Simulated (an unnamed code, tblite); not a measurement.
## A script for CsBr (GFN2-xTB)

These are simulated results from tblite 0.8.0, not measurements. The cell was built from a prototype and was relaxed with r2SCAN in plane waves (unnamed code). Not every such cell is a known phase. All runs are without spin polarisation.

Space group P6_3/mmc (No. 194), hexagonal; a = 6.216 Å, c = 7.262 Å in the conventional setting, 60.75 Å³ an atom. Cs is surrounded by 5 Br at 3.59–3.63 Å; Br is surrounded by 5 Cs at 3.59–3.63 Å.

tblite solves periodic systems at the zone centre alone, so the script builds a cluster of 2×2×2 conventional cells (32 atoms), which folds in a coarse mesh of k points.

run.py reads:

```python
import json
from ase import Atoms
from ase.build import make_supercell
from ase.units import Bohr, GPa, Hartree
from tblite.interface import Calculator

atoms = Atoms(['Cs', 'Cs', 'Br', 'Br'],
              cell=[[6.215728, 0.0, -0.0], [-3.107864, 5.382978, 0.0], [0.0, 0.0, 7.262101]],
              scaled_positions=[[0.333333, 0.666667, -0.062509], [0.666667, 0.333333, 0.437491], [0.333333, 0.666667, 0.437509], [0.666667, 0.333333, 0.937509]],
              pbc=True)
cluster = make_supercell(atoms, [[2, 0, 0], [0, 2, 0], [0, 0, 2]])
calc = Calculator('GFN2-xTB', cluster.numbers, cluster.positions / Bohr, lattice=cluster.cell[:] / Bohr, periodic=cluster.pbc)
calc.set('temperature', 0.02 / Hartree)
calc.set('max-iter', 150)
res = calc.singlepoint()
levels = res.get('orbital-energies') * Hartree
nv = round(res.get('orbital-occupations').sum() / 2)
cells = len(cluster) // len(atoms)
out = {'energy_per_cell': res.get('energy') * Hartree / cells, 'homo': levels[nv - 1], 'lumo': levels[nv],
       'stress': (-res.get('virial') * Hartree / cluster.get_volume() / GPa).tolist(), 'charges': res.get('charges')[:len(atoms)].tolist(), 'electrons': 2 * nv / cells}
json.dump(out, open('results.json', 'w'))
for key, value in out.items():
    print(key, value)
```

Command: `python run.py`.

Output:

```
------------------------------------------------------------
  cycle        total energy    energy error   density error
------------------------------------------------------------
      1     -68.80135138166  -6.8813812E+01   8.2190600E-01
      2     -69.66710947752  -8.6575810E-01   3.1466140E-01
      3     -70.13590275554  -4.6879328E-01   2.8306115E-01
      4     -70.30270666267  -1.6680391E-01   3.1227710E-02
      5     -70.30313646099  -4.2979832E-04   2.7499123E-02
      6     -70.30241208789   7.2437311E-04   2.3803089E-02
      7     -70.30294569292  -5.3360504E-04   1.2563047E-02
      8     -70.30313155173  -1.8585881E-04   5.0078304E-03
      9     -70.30317197277  -4.0421035E-05   3.2565506E-04
     10     -70.30317186530   1.0746570E-07   3.5877516E-04
     11     -70.30317207153  -2.0622623E-07   1.6252972E-05
------------------------------------------------------------

energy_per_cell -239.13084424697658
homo -11.214705056596754
lumo -5.016612041346235
stress [[0.2982779344091986, -0.00024028287915463267, -2.3224942410061134e-06], [-0.00024028287915461274, 0.29800054018333155, 1.340892741074643e-06], [-2.322494241022014e-06, 1.3408927410753755e-06, 0.483179641505135]]
charges [0.607825862944894, 0.6078258627744124, -0.6078254213960109, -0.6078255352140601]
electrons 16.0
```

The cycle table is in hartree for the whole cluster, and the lines after it are in eV (the energy for one cell). The printed stress is in GPa and positive in compression, and the pressure is its mean diagonal.

GFN2-xTB gives a gap of 6.20 eV. On the same cell, plane-wave PBE (unnamed code, 6×6×4 k points and the special points) gives a gap of 4.07 eV and r2SCAN a gap of 4.66 eV; on shared hosts these took about 7.8 and 18 core-seconds on the 4-atom cell. Spin-orbit coupling, left out in all these runs, can cut or reorder the gap by tenths of an eV, up to about 1 eV with Pb or Bi. xTB was fitted to molecules, so gaps, charges and pressures of solids can be far off, and the gap also depends on the size of the cluster.

The same script was run on cells scaled at fixed shape and fractional coordinates:

```
volume (Å³/atom)  energy (meV/atom)  pressure (GPa, positive in compression)  gap (eV)
           53.46               26.2                                     0.82      6.86
           57.10               10.7                                     0.55      6.54
           60.75                0.0                                     0.36      6.20
           64.39               -6.6                                     0.21      5.86
           68.04               -9.9                                     0.08      5.50
```

The minimum lies beyond the largest of these volumes.

xTB was fitted mostly to molecules, and a small cluster samples few k points, so gaps, pressures and kinks along a curve can be far from a solid's.

The runs are scalar-relativistic, without spin-orbit coupling.
